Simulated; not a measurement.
# TiMo (Pm-3m): equation of state

Aim: energy against volume of TiMo in PBE, for its equilibrium volume and stiffness.

Program: an electronic-structure code. These are calculated values, not measurements. Logs are shortened: lines on timing, memory, paths and dates and some standing lists are left out, and cuts for length are marked.

### 1 Starting point

Symmetry: Pm-3m, No. 221, cubic system. The conventional cell has a = 3.165 Å, b = 3.165 Å, c = 3.165 Å, α = 90.00°, β = 90.00°, γ = 90.00°. Ti (site symmetry m-3m) has 8 Mo at 2.74 Å as nearest neighbours. Mo (site symmetry m-3m) has 8 Ti at 2.74 Å as nearest neighbours.

The cell was built by a generator and needn't be a form met in nature.

### 2 Single point, PBE, 14.90 Å³/atom (volume scaled by 0.94)

Input file input.yaml:

```yaml
crystal:
  lattice:
    - [3.1003018713, 0.0, 0.0]
    - [0.0, 3.1003018713, 0.0]
    - [0.0, 0.0, 3.1003018713]
  atoms:
    - { symbol: Ti, position: [0.5, 0.5, 0.5] }
    - { symbol: Mo, position: [0.0, 0.0, 0.0] }
hamiltonian:
  xc: pbe
  pseudopotentials: { kind: paw }
kpoints:
  mp_grid: { grid: [8, 8, 8] }
scf:
  occupations: { method: fermi_dirac, width: 0.05 }
output:
  forces: true
  stress: true
  eigenvalues: true
```

Potentials or basis: built-in PAW.

Run with:

```console
$ dft run input.yaml --threads 2 --pin off --max-ram 5632MiB --backend cpu --events-out ev --progress --plain --runs-dir out
```

Output:

```text
Warning: RAYON_NUM_THREADS=2 ignored (pool sized by the plan → 2); use --threads N
Engine: dft, x86_64-unknown-linux-gnu
Pseudopotentials: kind: paw
Pseudopotential: Ti, paw, valence charge 12, recommended cutoff 420 eV (normal), Ti.paw
Pseudopotential: Mo, paw, valence charge 14, recommended cutoff 420 eV (normal), Mo.paw
Functional definition: PBE
  parameter kappa = 0.804
  parameter beta = 0.06672455060314922
  exchange = pbe_x(kappa = kappa, mu = beta*pi^2/3)
  correlation = pbe_c(beta = beta)
Crystal: 2 atoms, lattice volume = 29.800 Å³
Basis set: ecut = 420 eV, 587 PW (Γ), exchange–correlation on 48×48×48 points (8 copies of the dense FFT grid, shifted against one another)
Bands: 17, of which v1, the nominal top of the filled ones, is band 13 counted from 1 (12 counted from 0)
Symmetry: 48 space group operations
Space group: Pm-3m (ITA 221), of the structure as read, at distance tolerance 3.1e-5 Å
k-points: 35 of 512
Non-local potential: Ti, projectors of the file, l = 0: 3, l = 1: 2, l = 2: 3, l = 3: 1
Non-local potential: Mo, projectors of the file, l = 0: 3, l = 1: 2, l = 2: 2, l = 3: 1
PAW form: soft (Blöchl's): semilocal exchange-correlation on the pseudo side does not see the compensation charge
PAW one-centre angular grid: Ti, 590 points (default); XC on 64 Gauss nodes
PAW one-centre angular grid: Mo, 590 points (default); XC on 64 Gauss nodes
Initial density: superposition of atomic densities (neutral atoms: chi_scale 0, normalization atom), corrected by the library's trained network
Initial wavefunctions: pseudopotential atomic-orbital guess
Functional: x = pbe(κ = 0.804, μ = 0.2195149727645171), c = pbe(β = 0.06672455060314922)
SCF iter   1: F=—  HF=-7455.704144 eV  |F-HF|=—  |Δ(HF+E_count)|=         —  Δρ=9.62e-3  dr2=4.30e-2  ethr=1.77e-3  ⟨swp⟩=5.0  Hψ=2503  notcnv=0
preconditioner: auto → none  [metal: Δε(μ)=0.055 eV  Ē_g=4.209 eV  σ=0.050 eV  W_gap=0.25  n_scr=6 (ndim 8)  ℏωp=21.5 eV  f_vac=0.000  D(μ)=2.70/eV (n_scr^D=26)  sad-step TF]
SCF iter   2: F=—  HF=-7455.702679 eV  |F-HF|=—  |Δ(HF+E_count)|=   1.47e-3  Δρ=7.22e-3  dr2=2.69e-2  ethr=1.65e-4  ⟨swp⟩=1.1  Hψ=878  notcnv=0
SCF iter   3: F=—  HF=-7455.699795 eV  |F-HF|=—  |Δ(HF+E_count)|=   2.88e-3  Δρ=8.84e-4  dr2=1.83e-4  ethr=1.03e-4  ⟨swp⟩=2.0  Hψ=776  notcnv=0
SCF iter   4: F=—  HF=-7455.699782 eV  |F-HF|=—  |Δ(HF+E_count)|=   1.23e-5  Δρ=2.74e-4  dr2=2.86e-5  ethr=7.05e-7  ⟨swp⟩=2.0  Hψ=994  notcnv=0
SCF iter   5: F=—  HF=-7455.699788 eV  |F-HF|=—  |Δ(HF+E_count)|=   5.05e-6  Δρ=6.55e-5  dr2=1.60e-6  ethr=1.10e-7  ⟨swp⟩=2.2  Hψ=814  notcnv=0
SCF iter   6: F=-7455.699787 eV  HF=-7455.699787 eV  |F-HF|=2.41e-8  |Δ(HF+E_count)|=   1.34e-7  Δρ=1.17e-5  dr2=3.25e-8  ethr=3.85e-10  ⟨swp⟩=3.2  Hψ=2186  notcnv=0
SCF 1 converged in 6 iterations: F = -7455.699787 eV  dr2 = 3.25e-8
SCF converged after 6 iterations
Free energy (F): -7455.699787 eV
Harris-Foulkes:  -7455.699787 eV  (|F-HF|=2.41e-8)
Internal energy: -7455.676623 eV  (E = F + TS)
E sigma→0 (E₀):  -7455.688205 eV
Entropy (-TS):   -0.023165 eV (-11.582 meV/atom)
Fermi energy:    18.498433 eV
--- Per-component energies (eV) ---
  E_band       = -167.844706
  E_kinetic    = 720.604981
  E_local      = -1488.916977  (includes V_loc(G=0)·N_el)
  E_nonlocal   = 152.507376
  E_hartree    = 559.231576
  E_xc         = -283.015763
  E_vxc        = -353.764818  (∫ρ·V_xc dr)
  E_paw        = -4250.067385  (= ΣΔE_a)
  E_vpaw       = -316.734868  (= ΣTr[D̂ρ^β])
  E_aug_tail   = 0.000148  (compensation charges beyond the density's cutoff)
  E_ewald      = -2866.020579
  E_smearing   = -0.023165  (= −TS)
  E_closure    = -0.000000  (closes the sum)
  Σ components = -7455.699787   (vs F -7455.699787, Δ=0.00e0)
--- Forces (eV/Å), atoms counted from 1 ---
  atom   1  Ti     0.00000000    -0.00000000     0.00000000
  atom   2  Mo    -0.00000000     0.00000000     0.00000000
  max |Σ_I F_I| component: 6.15e-29 eV/Å
--- Stress (GPa, compression-positive) ---
       11.865068       0.000000       0.000000
        0.000000      11.865068       0.000000
        0.000000       0.000000      11.865068
  P = ⅓ Tr σ = 11.8651 GPa (118.651 kbar)
--- Band table (eV; the first three rows and the last of 35) ---
  k-point 0: bands = ["-41.5206", "-37.4175", "-15.5995", "-15.5995", "-15.5995", "-13.5353", "-13.5353", "-13.5353", "12.2074", "14.6358", "14.6358", "18.8447", "18.8447", "18.8447", "21.5963", "21.5963", "23.4661"]
  k-point 1: bands = ["-41.5152", "-37.4171", "-15.6314", "-15.5826", "-15.5826", "-13.5846", "-13.5491", "-13.5491", "12.5402", "14.8114", "14.9035", "18.7975", "18.7975", "18.9820", "21.2182", "21.7295", "22.7462"]
  k-point 2: bands = ["-41.5022", "-37.4161", "-15.7074", "-15.5408", "-15.5408", "-13.7022", "-13.5833", "-13.5833", "13.4399", "15.3217", "15.5710", "18.7207", "18.7207", "19.3809", "20.2474", "21.4983", "21.4983"]
  k-point 34: bands = ["-41.4311", "-37.3712", "-15.7573", "-15.7573", "-15.7573", "-13.8303", "-13.8303", "-13.8303", "16.4140", "16.4140", "16.4140", "18.1931", "18.1931", "18.1931", "22.0672", "22.0672", "22.3644"]
```

Wall time 0.91 s (2 threads of AMD EPYC 7R43 (Zen 3), shared host); peak memory 0.35 GiB.

Results:

```yaml
Free_energy: -7455.6998 eV
Pressure: 11.9 GPa
Band_gap_on_the_k_mesh: none (metal or under the smearing width)
```

### 3 Single point, PBE, 15.22 Å³/atom (volume scaled by 0.96)

Changes to input.yaml since step 2:

```diff
@@ -2,5 +2,5 @@
   lattice:
-    - [3.1003018713, 0.0, 0.0]
-    - [0.0, 3.1003018713, 0.0]
-    - [0.0, 0.0, 3.1003018713]
+    - [3.1221357025, 0.0, 0.0]
+    - [0.0, 3.1221357025, 0.0]
+    - [0.0, 0.0, 3.1221357025]
   atoms:
```

Potentials or basis: built-in PAW.

Run with:

```console
$ dft run input.yaml --threads 2 --pin off --max-ram 5632MiB --backend cpu --events-out ev --progress --plain --runs-dir out
```

It took 0.96 s on 2 threads of AMD EPYC 7R43 (Zen 3), shared host; peak memory 0.36 GiB.

Results (log left out):

```
Free energy            : -7455.7379 eV
Pressure               : 7.5 GPa
Band gap on the k mesh : none (metal or under the smearing width)
```

### 4 Single point, PBE, 15.53 Å³/atom (volume scaled by 0.98)

Changes to input.yaml since step 3:

```diff
@@ -2,5 +2,5 @@
   lattice:
-    - [3.1221357025, 0.0, 0.0]
-    - [0.0, 3.1221357025, 0.0]
-    - [0.0, 0.0, 3.1221357025]
+    - [3.1436683533, 0.0, 0.0]
+    - [0.0, 3.1436683533, 0.0]
+    - [0.0, 0.0, 3.1436683533]
   atoms:
```

Potentials or basis: built-in PAW.

Run with:

```console
$ dft run input.yaml --threads 2 --pin off --max-ram 5632MiB --backend cpu --events-out ev --progress --plain --runs-dir out
```

Output:

```text
Warning: RAYON_NUM_THREADS=2 ignored (pool sized by the plan → 2); use --threads N
[... 9 set-up lines as earlier in the session ...]
Crystal: 2 atoms, lattice volume = 31.068 Å³
Basis set: ecut = 420 eV, 619 PW (Γ), exchange–correlation on 48×48×48 points (8 copies of the dense FFT grid, shifted against one another)
Bands: 17, of which v1, the nominal top of the filled ones, is band 13 counted from 1 (12 counted from 0)
[... 2 set-up lines as earlier in the session ...]
k-points: 35 of 512
[... 8 set-up lines as earlier in the session ...]
SCF iter   1: F=—  HF=-7455.763476 eV  |F-HF|=—  |Δ(HF+E_count)|=         —  Δρ=9.36e-3  dr2=4.49e-2  ethr=1.77e-3  ⟨swp⟩=5.0  Hψ=2519  notcnv=0
preconditioner: auto → none  [metal: Δε(μ)=0.051 eV  Ē_g=4.023 eV  σ=0.050 eV  W_gap=0.25  n_scr=6 (ndim 8)  ℏωp=21.1 eV  f_vac=0.000  D(μ)=2.95/eV (n_scr^D=32)  sad-step TF]
SCF iter   2: F=—  HF=-7455.762279 eV  |F-HF|=—  |Δ(HF+E_count)|=   1.20e-3  Δρ=7.13e-3  dr2=2.85e-2  ethr=1.73e-4  ⟨swp⟩=1.1  Hψ=878  notcnv=0
SCF iter   3: F=—  HF=-7455.759436 eV  |F-HF|=—  |Δ(HF+E_count)|=   2.84e-3  Δρ=7.85e-4  dr2=1.28e-4  ethr=1.10e-4  ⟨swp⟩=1.9  Hψ=748  notcnv=0
SCF iter   4: F=—  HF=-7455.759430 eV  |F-HF|=—  |Δ(HF+E_count)|=   6.71e-6  Δρ=3.18e-4  dr2=4.14e-5  ethr=4.93e-7  ⟨swp⟩=2.0  Hψ=1042  notcnv=0
SCF iter   5: F=—  HF=-7455.759424 eV  |F-HF|=—  |Δ(HF+E_count)|=   6.01e-6  Δρ=9.30e-5  dr2=3.82e-6  ethr=1.59e-7  ⟨swp⟩=2.0  Hψ=753  notcnv=0
SCF iter   6: F=—  HF=-7455.759423 eV  |F-HF|=—  |Δ(HF+E_count)|=   4.89e-7  Δρ=1.73e-5  dr2=1.03e-7  ethr=1.47e-8  ⟨swp⟩=2.0  Hψ=698  notcnv=0
SCF iter   7: F=-7455.759423 eV  HF=-7455.759423 eV  |F-HF|=4.00e-11  |Δ(HF+E_count)|=   1.30e-8  Δρ=1.06e-6  dr2=1.77e-10  ethr=3.85e-10  ⟨swp⟩=3.8  Hψ=1702  notcnv=0
SCF 1 converged in 7 iterations: F = -7455.759423 eV  dr2 = 1.77e-10
SCF converged after 7 iterations
Free energy (F): -7455.759423 eV
Harris-Foulkes:  -7455.759423 eV  (|F-HF|=4.00e-11)
Internal energy: -7455.734185 eV  (E = F + TS)
E sigma→0 (E₀):  -7455.746804 eV
Entropy (-TS):   -0.025238 eV (-12.619 meV/atom)
Fermi energy:    17.622737 eV
--- Per-component energies (eV) ---
  E_band       = -190.782028
  E_kinetic    = 717.513835
  E_local      = -1542.452113  (includes V_loc(G=0)·N_el)
  E_nonlocal   = 152.046502
  E_hartree    = 575.287363
  E_xc         = -282.028734
  E_vxc        = -352.421531  (∫ρ·V_xc dr)
  E_paw        = -4249.616970  (= ΣΔE_a)
  E_vpaw       = -316.043433  (= ΣTr[D̂ρ^β])
  E_aug_tail   = 0.000145  (compensation charges beyond the density's cutoff)
  E_ewald      = -2826.484211
  E_smearing   = -0.025238  (= −TS)
  E_closure    = 0.000000  (closes the sum)
  Σ components = -7455.759423   (vs F -7455.759423, Δ=0.00e0)
--- Forces (eV/Å), atoms counted from 1 ---
  atom   1  Ti     0.00000000    -0.00000000     0.00000000
  atom   2  Mo    -0.00000000     0.00000000     0.00000000
  max |Σ_I F_I| component: 5.78e-30 eV/Å
--- Stress (GPa, compression-positive) ---
        3.475451       0.000000       0.000000
        0.000000       3.475451       0.000000
        0.000000       0.000000       3.475451
  P = ⅓ Tr σ = 3.4755 GPa (34.755 kbar)
--- Band table (eV; the first three rows and the last of 35) ---
  k-point 0: bands = ["-42.4390", "-38.3932", "-16.5046", "-16.5046", "-16.5046", "-14.5262", "-14.5262", "-14.5262", "11.4133", "14.0044", "14.0044", "17.9807", "17.9807", "17.9807", "20.6047", "20.6047", "22.3499"]
  k-point 1: bands = ["-42.4347", "-38.3926", "-16.5328", "-16.4906", "-16.4906", "-14.5677", "-14.5373", "-14.5373", "11.7320", "14.1727", "14.2499", "17.9356", "17.9356", "18.1113", "20.2549", "20.7284", "21.6732"]
  k-point 2: bands = ["-42.4243", "-38.3912", "-16.6003", "-16.4561", "-16.4561", "-14.6668", "-14.5648", "-14.5648", "12.6004", "14.6614", "14.8527", "17.8602", "17.8602", "18.4902", "19.3502", "20.4953", "20.4953"]
  k-point 34: bands = ["-42.3662", "-38.3535", "-16.6453", "-16.6453", "-16.6453", "-14.7731", "-14.7731", "-14.7731", "15.6174", "15.6174", "15.6174", "17.3233", "17.3233", "17.3233", "21.0120", "21.0120", "21.3264"]
```

Wall time 0.98 s (2 threads of AMD EPYC 7R43 (Zen 3), shared host); peak memory 0.36 GiB.

Results:

```yaml
Free_energy: -7455.7594 eV
Pressure: 3.5 GPa
Band_gap_on_the_k_mesh: none (metal or under the smearing width)
```

### 5 Single point, PBE, 15.85 Å³/atom

Changes to input.yaml since step 4:

```diff
@@ -2,5 +2,5 @@
   lattice:
-    - [3.1436683533, 0.0, 0.0]
-    - [0.0, 3.1436683533, 0.0]
-    - [0.0, 0.0, 3.1436683533]
+    - [3.16491, 0.0, 0.0]
+    - [0.0, 3.16491, 0.0]
+    - [0.0, 0.0, 3.16491]
   atoms:
```

Run with:

```console
$ dft run input.yaml --threads 2 --pin off --max-ram 5632MiB --backend cpu --events-out ev --progress --plain --runs-dir out
```

Run time: 1 s. Hardware: 2 threads of AMD EPYC 7R43 (Zen 3), shared host; peak memory 0.36 GiB.

The run converged. Its results:

```
Free energy            : -7455.7659 eV
Pressure               : -0.1 GPa
Band gap on the k mesh : none (metal or under the smearing width)
```

### 6 Single point, PBE, 16.17 Å³/atom (volume scaled by 1.02)

Changes to input.yaml since step 5:

```diff
@@ -2,5 +2,5 @@
   lattice:
-    - [3.16491, 0.0, 0.0]
-    - [0.0, 3.16491, 0.0]
-    - [0.0, 0.0, 3.16491]
+    - [3.1858702797, 0.0, 0.0]
+    - [0.0, 3.1858702797, 0.0]
+    - [0.0, 0.0, 3.1858702797]
   atoms:
```

Potentials or basis: built-in PAW.

Run with:

```console
$ dft run input.yaml --threads 2 --pin off --max-ram 5632MiB --backend cpu --events-out ev --progress --plain --runs-dir out
```

It took 0.97 s on 2 threads of AMD EPYC 7R43 (Zen 3), shared host; peak memory 0.35 GiB.

The run converged. Its results:

| Property | Result |
| --- | --- |
| Free energy | -7455.7588 eV |
| Pressure | -3.4 GPa |
| Band gap on the k mesh | none (metal or under the smearing width) |

### 7 Single point, PBE, 16.48 Å³/atom (volume scaled by 1.04)

Changes to input.yaml since step 6:

```diff
@@ -2,5 +2,5 @@
   lattice:
-    - [3.1858702797, 0.0, 0.0]
-    - [0.0, 3.1858702797, 0.0]
-    - [0.0, 0.0, 3.1858702797]
+    - [3.2065583287, 0.0, 0.0]
+    - [0.0, 3.2065583287, 0.0]
+    - [0.0, 0.0, 3.2065583287]
   atoms:
```

Run with:

```console
$ dft run input.yaml --threads 2 --pin off --max-ram 5632MiB --backend cpu --events-out ev --progress --plain --runs-dir out
```

It took 1.1 s on 2 threads of AMD EPYC 7R43 (Zen 3), shared host; peak memory 0.34 GiB.

The run converged. Its results:

```yaml
Free_energy: -7455.7393 eV
Pressure: -6.4 GPa
Band_gap_on_the_k_mesh: none (metal or under the smearing width)
```

### 8 Single point, PBE, 16.80 Å³/atom (volume scaled by 1.06)

Changes to input.yaml since step 7:

```diff
@@ -2,5 +2,5 @@
   lattice:
-    - [3.2065583287, 0.0, 0.0]
-    - [0.0, 3.2065583287, 0.0]
-    - [0.0, 0.0, 3.2065583287]
+    - [3.2269828178, 0.0, 0.0]
+    - [0.0, 3.2269828178, 0.0]
+    - [0.0, 0.0, 3.2269828178]
   atoms:
@@ -19 +19,5 @@
   eigenvalues: true
+  write_density: true
+  write_potential: true
+  elf: true
+  volumetric_format: npy
```

Run with:

```console
$ dft run input.yaml --threads 2 --pin off --max-ram 5632MiB --backend cpu --events-out ev --progress --plain --runs-dir out
```

Run time: 1.2 s. Hardware: 2 threads of AMD EPYC 7R43 (Zen 3), shared host; peak memory 0.36 GiB.

Results (log left out):

* Free energy: -7455.7085 eV
* Pressure: -9.1 GPa
* Band gap on the k mesh: none (metal or under the smearing width)

### 9 Equation of state, PBE

Potentials or basis: built-in PAW.

This step only gathers the single runs of the series.

Results:

```yaml
Equilibrium_volume: 15.84 Å³/atom
Bulk_modulus: 173 GPa
Pressure_derivative_of_the_bulk_modulus: 3.9
```

Energy against volume, from the lowest point:
```tsv
volume (Å³/atom)	energy (meV/atom)
14.900	33.06
15.217	14.00
15.534	3.24
15.851	0.00
16.168	3.58
16.485	13.33
16.802	28.69
```
